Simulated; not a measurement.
A plane-wave run on Bi$_{2}$Pd

The input, for the program (plane waves, PAW):

```yaml
crystal:
  lattice:
    - [-3.460817, 3.460817, 2.963763]
    - [3.460817, -3.460817, 2.963763]
    - [3.460817, 3.460817, -2.963763]
  atoms:
    - { symbol: Pd, position: [0.25, 0.25, 0.0] }
    - { symbol: Pd, position: [0.75, 0.75, 0.0] }
    - { symbol: Bi, position: [0.6656, 0.1656, 0.8312] }
    - { symbol: Bi, position: [0.1656, 0.3344, 0.5] }
    - { symbol: Bi, position: [0.3344, 0.8344, 0.1688] }
    - { symbol: Bi, position: [0.8344, 0.6656, 0.5] }
  symmetry: { tolerance: 0.0003 }
kpoints:
  mp_grid: { grid: [8, 8, 8], shift: [0, 0, 0] }
  band_path:
    path:
      - [0.0, 0.0, 0.0]
      - [0.0, 0.0, 0.5]
      - [-0.5, 0.5, 0.5]
      - [0.0, 0.0, 0.0]
      - [0.43334526, 0.43334526, -0.43334526]
      - [-0.43334526, 0.56665474, 0.43334526]
      - [-0.5, 0.5, 0.5]
      - [0.0, 0.0, 0.5]
      - [0.25, 0.25, 0.25]
      - [0.0, 0.5, 0.0]
      - [0.0, 0.0, 0.0]
    npoints: 6
magnetization:
  spin_polarized: false
scf:
  occupations: { method: cold, width: 0.2925 }
  lower_state_search: "off"
  max_iter: 200
hamiltonian:
  pseudopotentials: { kind: paw }
  xc: pbe
basis:
  ecutwfc: 420
  fft_grid_basis: typed
output:
  forces: true
  stress: true
  eigenvalues: true
  bader: true
  populations: true
  elf: true
  write_potential: true
  volumetric_format: npy
  dos:
    e_range: [-12, 8]
    de: 0.05
    projected: { site_lists: { Bi: [Bi], Pd: [Pd] } }
checkpoint:
  read: saved_state
```

The run starts from an earlier solution of this cell. 

Output (shortened):

```
SCF iter   1: F=—  Δρ=1.02e-3  dr2=8.54e-4
SCF iter   2: F=—  S|Δr|=    0.00e0  Δρ=5.70e-4  dr2=3.61e-4
SCF iter   3: F=—  S|Δr|=    0.00e0  Δρ=1.08e-4  dr2=2.68e-5
SCF iter   4: F=—  S|Δr|=    0.00e0  Δρ=3.76e-5  dr2=2.57e-6
SCF iter   5: F=—  S|Δr|=    0.00e0  Δρ=1.29e-5  dr2=2.30e-7
SCF iter   6: F=-63533.0115 eV  S|Δr|=    0.00e0  Δρ=4.31e-6  dr2=4.74e-8
Free energy (F): -63533.0115 eV
Harris-Foulkes:  -63533.0115 eV  (|F-HF|=3.11e-8)
Internal energy: -63533.0337 eV  (E = F + TS)
E sigma→0 (E₀):  -63533.0189 eV
Entropy (-TS):   0.0222 eV (3.704 meV/atom)
Fermi energy:    14.9305 eV
--- Stress (GPa, compression-positive) ---
        5.0145       0.0000       0.0000
        0.0000       5.0145       0.0000
        0.0000       0.0000       4.2225
  P = ⅓ Tr σ = 4.7505 GPa (47.505 kbar)
--- Löwdin populations: 6 sites ---
  site symbol       q [e]
     0     Pd     17.4034
     1     Pd     17.4034
     2     Bi     15.1680
     3     Bi     15.1680
     4     Bi     15.1680
     5     Bi     15.1680
  spilling = 0.0054 (of n_electrons = 96.0000)
--- Bader charges: 6 sites ---
  site symbol  charge [e]  shift [e]
     0     Pd     -0.5001     0.0000
     1     Pd     -0.5000     0.0000
     2     Bi      0.2501     0.0000
     3     Bi      0.2500     0.0000
     4     Bi      0.2501     0.0000
     5     Bi      0.2500     0.0000
```

Origin: a known structure type with other elements, at an estimated volume, so it need not be a known compound. Caveats: wide smearing.

Cost: the run behind this (6 atoms in its input) took 69 s of wall time on one thread (processor not recorded). The program was a development build.
